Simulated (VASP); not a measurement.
Wanted: the native input for a VASP 6.6.1 run.

- Task: relaxation of cell and atoms
- Functional: PBE
- Potentials or basis: VASP PAW PBE potentials, release 64 (Ge_d, Pd)
- Cutoff: 520 eV
- k mesh: 4 × 4 × 4
- Occupations: gaussian, width 0.15 eV
- Spin: no spin polarisation
- Further INCAR settings: PREC = Normal; ALGO = Fast; EDIFF = 0.0001; IBRION = 2; EDIFFG = -0.08; NSW = 24; ISIF = 3

The structure of GePd lies in POSCAR:

```
GePd
1.0
    0.0000000000      4.1861319800      4.1861319800
    4.1861319800      0.0000000000      4.1861319800
    4.1861319800      4.1861319800      0.0000000000
Ge Pd
4 4
Direct
    0.1250000000      0.1250000000      0.1250000000
    0.1250000000      0.1250000000      0.6250000000
    0.1250000000      0.6250000000      0.1250000000
    0.6250000000      0.1250000000      0.1250000000
    0.6250000000      0.6250000000      0.6250000000
    0.6250000000      0.6250000000      0.1250000000
    0.6250000000      0.1250000000      0.6250000000
    0.1250000000      0.6250000000      0.6250000000
```

The cell was built by a generator and needn't be a form met in nature.

One way to write it, as run:

INCAR

```
PREC = Normal
ENCUT = 520
EDIFF = 1E-4
ISMEAR = 0
SIGMA = 0.15
LREAL = F
LASPH = T
NELM = 60
ALGO = Fast
ISIF = 3
LWAVE = F
LCHARG = F
GGA = PE
IBRION = 2
NSW = 24
EDIFFG = -0.08
```

KPOINTS

```
regular mesh
0
Gamma
  4 4 4
```

Potentials or basis: VASP PAW PBE potentials, release 64 (Ge_d, Pd).

Run with:

```console
$ cat potpaw_PBE.64/Ge_d/POTCAR potpaw_PBE.64/Pd/POTCAR > POTCAR
$ mpirun -np 1 vasp_std > vasp.out
```

It gave:

```
Relaxed volume                         : 16.35 Å³/atom
Relaxed cell                           : a = 5.698 Å, b = 5.698 Å, c = 5.698 Å, α = 60.00°, β = 60.00°, γ = 60.00°
Space group after relaxing (to 0.05 Å) : Fd-3m (No. 227)
Energy gained by relaxing              : 67.4 meV/atom
Ionic steps                            : 3
Pressure after relaxing                : -0.2 GPa
Band gap on the k mesh                 : none (metal or under the smearing width)
```

It took 61 s on 1 thread of Intel(R) Xeon(R) 6975P-C (Granite Rapids), with other jobs on the host, peak memory 0.24 GiB.
